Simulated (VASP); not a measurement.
A run of VASP 6.6.1 is set up as follows.

The input INCAR:

```
SYSTEM = GePt
PREC = Normal
ENCUT = 520
EDIFF = 1E-4
ISMEAR = 0
SIGMA = 0.15
LREAL = .False.
LASPH = .True.
NELM = 60
ALGO = Fast
ISIF = 3
LWAVE = .False.
LCHARG = .False.
GGA = PE
IBRION = 2
NSW = 24
EDIFFG = -0.08
KPAR = 2
```

KPOINTS

```
Automatic mesh
0
Gamma
  7 7 4
  0 0 0
```

Contents of POSCAR:

```
GePt
1.0
    3.6438349600      0.0000000000      0.0000000000
   -1.8219174800      3.1556536400      0.0000000000
    0.0000000000      0.0000000000      4.9824057500
Ge Pt
2 2
Direct
    0.3333333300      0.6666666700      0.2500000000
    0.6666666700      0.3333333300      0.7500000000
    0.0000000000      0.0000000000      0.0000000000
    0.0000000000      0.0000000000      0.5000000000
```

Potentials or basis: VASP PAW PBE potentials, release 64 (Ge_d, Pt).

Run with:

```sh
$ cat potpaw_PBE.64/Ge_d/POTCAR potpaw_PBE.64/Pt/POTCAR > POTCAR
$ mpirun -np 2 vasp_std > vasp.out
```

Problem. Predict the band gap on the k mesh.

Solution. None (metal or under the smearing width).

Problem. Predict the relaxed volume.

Solution. 17.53 Å³/atom.

Problem. What does it give for the space group after relaxing (to 0.05 Å)?

Solution. P6_3/mmc (No. 194).

Problem. What does it give for the relaxed cell?

Solution. a = 3.863 Å, b = 3.863 Å, c = 5.425 Å, α = 90.00°, β = 90.00°, γ = 120.00°.

Stress tensor (GPa, compression positive):
```
0.51 0.00 0.00
0.00 0.51 0.00
0.00 0.00 0.26
```

Caveat: the volume moved by over 15 % at a fixed basis, so the end points are rough. Spin-orbit coupling is left out, which matters for the levels of Pt.

Run time: the PBE cell relaxation behind this (4 atoms in its input) needed 80 s (wall time) on 2 MPI ranks of Intel Xeon Platinum 8488C (Sapphire Rapids). The host was shared, so the time is rough.
